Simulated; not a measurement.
GeSe2 built on the CdI2 prototype was put through the program (plane waves). The cell was relaxed with r2SCAN+rVV10 and then strained (biaxial +4.01 % in x and y, z held), with the atoms relaxed again with r2SCAN+rVV10; k points keep the names of the unstrained zone.

The cell:
```
CELL_PARAMETERS angstrom
3.74261 0.00000 0.00000
-1.87131 3.24120 0.00000
0.00000 0.00000 6.14616
ATOMIC_POSITIONS crystal
Ge 0.00000 0.00000 0.00000
Se 0.33333 0.66667 0.23774
Se 0.66667 0.33333 0.76226
```

Output, abridged:
```
scf.n_extra_bands = 4 over 23 filled bands (N_el = 46.0): the run solves 27 bands
Pseudopotential: Ge, paw, valence charge 14, recommended cutoff 420 eV (normal)
Pseudopotential: Se, paw, valence charge 16, recommended cutoff 420 eV (normal)
Functional definition: PBE
Crystal: 3 atoms, lattice volume = 74.556 Å³
Basis set: ecut = 420 eV, 1449 PW (Γ)
Symmetry: 12 space group operations
Space group: P-3m1 (ITA 164)
k-points: 69 of 576
preconditioner: auto → LDOS  [metal: Δε(μ)=0.025 eV  σ=0.020 eV  ℏωp=17.2 eV  β→1.0]
Free energy (F): -15233.463420 eV
Internal energy: -15233.462077 eV  (E = F + TS)
E sigma→0 (E₀):  -15233.462748 eV
Entropy (-TS):   -0.001344 eV (-0.448 meV/atom)
Fermi energy:    7.155497 eV
--- Forces (eV/Å), atoms counted from 1 ---
  atom   1  Ge      0.00000      0.00000      0.00000
  atom   2  Se      0.00000      0.00000      0.21793
  atom   3  Se      0.00000      0.00000    -0.21793
--- Stress (GPa, compression-positive) ---
       -2.606287       0.000000       0.000000
        0.000000      -2.606287       0.000000
        0.000000       0.000000       1.650419
  P = ⅓ Tr σ = -1.1874 GPa (-11.874 kbar)
--- Band table (eV; the first three rows and the last of 69) ---
  k-point 0: bands = […, 0.5655, 6.3052, 6.3052, 6.6727, 6.6727, 7.0972, 7.3796, 9.9208, 11.1087, 11.1087]
  k-point 1: bands = […, 0.9038, 5.9341, 6.2763, 6.2763, 6.7301, 6.7301, 8.2129, 9.8594, 10.9926, 10.9926]
  k-point 2: bands = […, 1.2982, 5.2113, 6.2532, 6.2532, 6.7824, 6.7824, 8.5618, 9.7918, 10.8810, 10.8810]
  k-point 68: bands = […, -1.3538, 2.7837, 2.7837, 3.2857, 6.6990, 6.6990, 8.8899, 11.7458, 11.7458, 12.7386]
```

Levels at the listed points, from bands.tsv (eV from the Fermi energy, bands near the gap, counted from 0):
```tsv
# k_distance	band_18	band_19	band_20	band_21	band_22	band_23	band_24	band_25	band_26
# fermi_ev = 7.155497
# [0, 0, 0] at k_distance = 0.000000
# [0.5, 0, 0] at k_distance = 0.969269
# [0.3333333333, 0.3333333333, 0] at k_distance = 1.528877
# [0, 0, 0.5] at k_distance = 2.759290
# [0.5, 0, 0.5] at k_distance = 3.728560
# [0.3333333333, 0.3333333333, 0.5] at k_distance = 4.288168
# [0.15, 0, 0] at k_distance = 5.305409
# [0.5, 0, 0.35] at k_distance = 6.072462
# levels_relative_to = fermi_ev
0.000	-0.850	-0.850	-0.483	-0.483	-0.058	0.224	2.765	3.953	3.953
0.969	-4.706	-2.918	-2.891	-1.261	-0.405	0.319	3.593	5.067	5.582
1.529	-3.966	-3.966	-3.586	-1.461	-1.461	0.840	6.222	6.222	6.515
2.759	-1.944	-0.902	-0.902	-0.373	-0.373	1.406	2.636	3.726	3.726
3.729	-5.062	-2.778	-2.139	-0.973	-0.708	0.106	4.276	4.578	5.743
4.288	-4.372	-4.372	-3.870	-0.457	-0.457	1.734	4.590	4.590	5.583
5.305	-2.764	-1.627	-1.544	-0.157	-0.074	1.549	3.292	4.292	4.338
6.072	-4.997	-2.803	-2.362	-0.827	-0.646	-0.028	4.099	4.930	5.593
```
In order the rows are Γ, M, K, A, L, H, Γ–M (0.30), (1/2, 0, 0.350).

Question: Which of these blocks stood in the input: relax, gw, phonons, dielectric, magnetization (spin_orbit)?

Answer: None of them. A single point prints forces and stress when the output block asks for them.

Question: Which k mesh was typed?

Answer: 12×12×4, Γ-centred. The answer isn't unique; the calculation gave this one.

Question: How were the bands filled?

Answer: With smearing of width σ = 0.02 eV (Fermi-Dirac in this run).

PBE gives no gap: the lowest nominally empty band dips 0.03 eV below the top of the last filled one (its bottom at k = (1/2, 0, 0.350), the top at Γ–K (0.25 of the way from Γ)), so the cell is a metal or semimetal at this level.

Command: `dft run input.yaml --threads 4 --pin off --max-ram 3686MiB --backend cpu --events-out ev --progress --plain --runs-dir out`.

Note: simulated data, non-magnetic, for a generated structure that need not be the stable one.

The runs are scalar-relativistic, without spin-orbit coupling.

Cost: the PBE single point behind this (3 atoms in its input) took 3.2 s of wall time on 4 threads (processor not recorded). The program was a development build.
